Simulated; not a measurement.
input.yaml

```yaml
crystal:
  lattice:
    - [2.7125272316, 0.0, 0.0]
    - [-1.3562636158, 2.349117491, 0.0]
    - [0.0, 0.0, 8.8465997713]
  atoms:
    - { symbol: Rh, position: [1.0, 1.0, 1.0] }
    - { symbol: Rh, position: [1.0, 1.0, 0.5] }
    - { symbol: Rh, position: [0.3333333333, 0.6666666667, 0.25] }
    - { symbol: Rh, position: [0.6666666667, 0.3333333333, 0.75] }
hamiltonian:
  xc: pbe
  pseudopotentials:
    kind: paw
    paw:
      Rh: "pseudopotentials/Rh.paw"
basis:
  ecutwfc: 420
  fft_grid_basis: typed
kpoints:
  mp_grid: { grid: [18, 18, 5], shift: [0, 0, 0] }
magnetization:
  spin_polarized: false
scf:
  occupations: { method: fermi_dirac, width: 0.1 }
```

Output

```
Engine: dft, x86_64-unknown-linux-gnu
Pseudopotentials: kind: paw
Pseudopotential: Rh, paw, valence charge 17, recommended cutoff 420 eV (normal) 
Functional definition: PBE
  parameter kappa = 0.804
  parameter beta = 0.06672455060314922
  exchange = pbe_x(kappa = kappa, mu = beta*pi^2/3)
  correlation = pbe_c(beta = beta)
Crystal: 4 atoms, lattice volume = 56.371 Å³
Basis set: ecut = 420 eV, 1091 PW (Γ)
Bands: 41, of which v1, the nominal top of the filled ones, is band 34 counted from 1 (33 counted from 0)
Symmetry: 24 space group operations
Space group: P63/mmc (ITA 194), of the structure as read, at distance tolerance 3.8e-5 Å
k-points: 111 of 1620
Non-local potential: Rh, projectors of the file, l = 0: 3, l = 1: 2, l = 2: 2, l = 3: 1
PAW form: soft (Blöchl's): semilocal exchange-correlation on the pseudo side does not see the compensation charge
PAW one-centre angular grid: Rh, 590 points (default); XC on 64 Gauss nodes
Initial density: superposition of atomic densities (neutral atoms: chi_scale 0, normalization atom), corrected by the library's trained network
Initial wavefunctions: pseudopotential atomic-orbital guess
Functional: x = pbe(κ = 0.804, μ = 0.2195149727645171), c = pbe(β = 0.06672455060314922)
SCF iter   1: F=—  HF=-25611.573978 eV  |F-HF|=—  |Δ(HF+E_count)|=         —  Δρ=5.50e-3  dr2=3.17e-3  ethr=1.77e-3  ⟨swp⟩=5.6  Hψ=14901  notcnv=0  defer=15
SCF iter   2: F=—  HF=-25611.577913 eV  |F-HF|=—  |Δ(HF+E_count)|=   3.94e-3  Δρ=3.02e-3  dr2=9.47e-4  ethr=4.66e-6  ⟨swp⟩=2.8  Hψ=9939  notcnv=0  defer=17
SCF iter   3: F=—  HF=-25611.578573 eV  |F-HF|=—  |Δ(HF+E_count)|=   6.59e-4  Δρ=3.12e-4  dr2=2.55e-5  ethr=1.39e-6  ⟨swp⟩=2.2  Hψ=6225  notcnv=0  defer=17
SCF iter   4: F=—  HF=-25611.578582 eV  |F-HF|=—  |Δ(HF+E_count)|=   9.73e-6  Δρ=1.10e-4  dr2=2.93e-6  ethr=3.75e-8  ⟨swp⟩=2.2  Hψ=6259  notcnv=0  defer=17
iter 5 did not close the SCF: its close was put off for the readings that it lacked (scf_convergence_deferred on its scf_iter line)
SCF iter   5: F=-25611.578583 eV  HF=-25611.578583 eV  |F-HF|=1.30e-8  |Δ(HF+E_count)|=   2.94e-7  Δρ=1.41e-5  dr2=7.77e-8  ethr=4.30e-9  ⟨swp⟩=2.0  Hψ=6345  notcnv=0  defer=17
SCF iter   6: F=-25611.578583 eV  HF=-25611.578583 eV  |F-HF|=2.76e-9  |Δ(HF+E_count)|=  2.91e-10  Δρ=4.49e-6  dr2=7.96e-9  ethr=1.14e-10  ⟨swp⟩=1.0  Hψ=12990  notcnv=0
SCF 1 converged in 6 iterations: F = -25611.578583 eV  dr2 = 7.96e-9
SCF converged after 6 iterations
Free energy (F): -25611.578583 eV
Harris-Foulkes:  -25611.578583 eV  (|F-HF|=2.76e-9)
Internal energy: -25611.377102 eV  (E = F + TS)
E sigma→0 (E₀):  -25611.477842 eV
Entropy (-TS):   -0.201481 eV (-50.370 meV/atom)
Fermi energy:    21.716369 eV
--- Per-component energies (eV) ---
  E_band       = -381.406493
  E_kinetic    = 2291.131220
  E_local      = -6375.564259  (includes V_loc(G=0)·N_el)
  E_nonlocal   = 1418.481510
  E_hartree    = 2241.018185
  E_xc         = -886.871938
  E_vxc        = -1113.290999  (∫ρ·V_xc dr)
  E_paw        = -14347.537832  (= ΣΔE_a)
  E_vpaw       = -1084.208188  (= ΣTr[D̂ρ^β])
  E_aug_tail   = 0.003410  (compensation charges beyond the density's cutoff)
  E_ewald      = -9952.037399
  E_smearing   = -0.201481  (= −TS)
  E_closure    = 0.000000  (closes the sum)
  Σ components = -25611.578583   (vs F -25611.578583, Δ=0.00e0)
```

Launched by

```sh
dft run input.yaml --threads 1 --pin off --max-ram 3584MiB --backend cpu --events-out ev --progress --plain --runs-dir out
```

On 1 thread of Intel(R) Xeon(R) Platinum 8259CL CPU @ 2.50GHz (Skylake/Cascade Lake) (shared host) this took about 14 s of wall time and 12 s of CPU time.
